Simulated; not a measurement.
Relaxing arsenic (omega (AlB2-type))

Theory: DFT, BLYP, plane waves (420 eV) with PAW, scalar-relativistic. The PAW files were generated under PBE, with cores re-solved for the functional.

k-point mesh 8×8×11, Fermi-Dirac smearing 0.1 eV, no spin polarisation. Cell and atoms relax.

Starting structure:

```
CELL_PARAMETERS angstrom
4.69391 0.00000 0.00000
-2.34695 4.06504 0.00000
0.00000 0.00000 2.87736
ATOMIC_POSITIONS crystal
As 0.00000 0.00000 0.00000
As 0.33333 0.66667 0.50000
As 0.66667 0.33333 0.50000
```

The pressure at the start is 13.0 GPa. By how much does the volume change?

From 18.30 to 21.23 Å³ per atom, 16.0 %. The final cell has a = 5.017 Å, c = 2.922 Å (c/a = 0.582).

How much energy does the relaxation gain?

116.1 meV per atom.

Path of the relaxation (the plane waves are chosen anew near the end, which can shift the energy a little):

```csv
step,E − E(final) (meV/atom),V (Å³/atom),P (GPa),max force (eV/Å)
0,116.14,18.301,13.01,0.000
1,7.40,20.657,1.84,0.000
2,1.89,21.091,0.37,0.000
3,1.10,21.211,-0.01,0.000
4,1.09,21.208,0.00,0.000
5,0.01,21.208,0.07,0.000
6,0.00,21.233,0.00,0.000
7,0.00,21.233,0.00,0.000
```

The BLYP relaxation behind this (3 atoms in its input) took 8.3 s on 2 threads (processor not recorded). The program was a development build.
